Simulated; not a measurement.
# LaSi2: the cost of one run

Computed with an electronic-structure code (DFT PBE with spin–orbit coupling, plane waves, PAW (the target; the first runs use scalar-relativistic PBE), unless a step's input says otherwise).

1 further run of the same task is left out (it didn't finish).

### Step 1. The starting structure

The structure is tetragonal, space group I4_1/amd (No. 141). Conventional cell: a = 4.183 Å, b = 4.183 Å, c = 14.545 Å, α = 90.00°, β = 90.00°, γ = 90.00°. La (site symmetry -4m2) has 12 Si at 3.20 Å as nearest neighbours. Around Si (site symmetry 2mm) lie 3 Si at 2.41 to 2.43 Å and 6 La at 3.20 Å.

As a file:

```cif
data_structure
_symmetry_space_group_name_H-M 'I4_1/amd:1'
_symmetry_Int_Tables_number 141
_cell_length_a 4.1832
_cell_length_b 4.1832
_cell_length_c 14.5447
_cell_angle_alpha 90.000
_cell_angle_beta 90.000
_cell_angle_gamma 90.000
_cell_volume 254.52
loop_
_atom_site_label
_atom_site_type_symbol
_atom_site_symmetry_multiplicity
_atom_site_Wyckoff_symbol
_atom_site_fract_x
_atom_site_fract_y
_atom_site_fract_z
_atom_site_occupancy
La1 La 4 a 0.00000 0.00000 0.00000 1
Si1 Si 8 e 0.00000 0.00000 0.41650 1
```

### Step 2. Relaxing cell and atoms (PBE, 6×6×6 mesh)

Contents of input.yaml:

```yaml
crystal:
  lattice:
    - [-2.0915777704, 2.0915777704, 7.2723642015]
    - [2.0915777704, -2.0915777704, 7.2723642015]
    - [2.0915777704, 2.0915777704, -7.2723642015]
  atoms:
    - { symbol: La, position: [0.0, 0.0, 0.0] }
    - { symbol: La, position: [0.75, 0.25, 0.5] }
    - { symbol: Si, position: [0.4165, 0.4165, 0.0] }
    - { symbol: Si, position: [0.1665, 0.6665, 0.5] }
    - { symbol: Si, position: [0.3335, 0.8335, 0.5] }
    - { symbol: Si, position: [0.5835, 0.5835, 0.0] }
basis:
  ecutwfc: 420
  ecutrho_ratio: 4
kpoints:
  mp_grid: { grid: [6, 6, 6] }
hamiltonian:
  xc: pbe
scf:
  occupations: { method: gaussian, width: 0.05 }
output:
  forces: true
  stress: true
  eigenvalues: true
relax:
  f_tol: 0.03
  max_steps: 60
  cell: { stress_tol: 0.3 }
```

The run is started by

```console
> dft run input.yaml --threads 4 --pin off --max-ram 8192MiB --backend cpu --events-out ev --progress --plain --runs-dir out
```

**Question.** How long does this run take on 4 threads of Intel Xeon 6975P-C (Granite Rapids), shared host, and how much memory does it need?

About 7.3 s, with a peak of 0.57 GiB.
